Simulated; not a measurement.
# Ta2O5 and its competing phases

The calculation used DFT PBE, scalar-relativistic, plane waves, PAW. All cells share a 420 eV cutoff and Γ-centred k meshes spaced at most about 0.3 Å⁻¹ (2π included). No spin polarisation.

Energies over the elements count from the elements' standard structures at the same level (O₂ as a molecule), with no fitted energy shifts.

All energies are static (0 K, no zero-point motion). No dispersion correction is applied, so the spacing and binding between layers, chains or molecules are poorly described (P6/mmm), and this can change margins and order among such cells. These runs have no spin–orbit coupling, which can matter for Ta.

The competitors are the elements and 7 reference phases of this chemical system (from databases or known types: Ta2O3, Ta2O5, Ta4O, Ta6O, TaO, TaO2, TaO3), relaxed at the same level; some compounds that the Crystallography Open Database lists (Ta2O, Ta3O8) aren't among them, so the margin is a lower bound.

The candidate was reached from: random cell.

```cif
data_structure
_symmetry_space_group_name_H-M 'P6/mmm'
_symmetry_Int_Tables_number 191
_cell_length_a 3.6464
_cell_length_b 3.6464
_cell_length_c 9.8213
_cell_angle_alpha 90.000
_cell_angle_beta 90.000
_cell_angle_gamma 120.000
_cell_volume 113.09
loop_
_atom_site_label
_atom_site_type_symbol
_atom_site_symmetry_multiplicity
_atom_site_Wyckoff_symbol
_atom_site_fract_x
_atom_site_fract_y
_atom_site_fract_z
_atom_site_occupancy
Ta1 Ta 2 e 0.00000 0.00000 0.80821 1
O1 O 4 h 0.33333 0.66667 0.22522 1
O2 O 1 a 0.00000 0.00000 0.00000 1
```

Problem. Is it stable, and against what?

Solution. Not the lowest form: another structure of the same formula lies lower. Its formation energy is -2.137 eV/atom. The lowest competing phase at this composition is this:

| phase | space group | source | share of atoms | ΔE_f (eV/atom) |
| --- | --- | --- | --- | --- |
| Ta2O5 | Pmmn (No. 59) | Materials Project | 1.0000 | -2.838 |

The candidate lies 0.70 eV/atom above this phase. Its margin to the true hull is at least that. The candidate matches no cell in the subsets of the Crystallography Open Database and the Materials Project at hand. The margin is far too high for a likely synthesis. The Crystallography Open Database lists this formula in another space group (No. 5, 15, 47, 49).
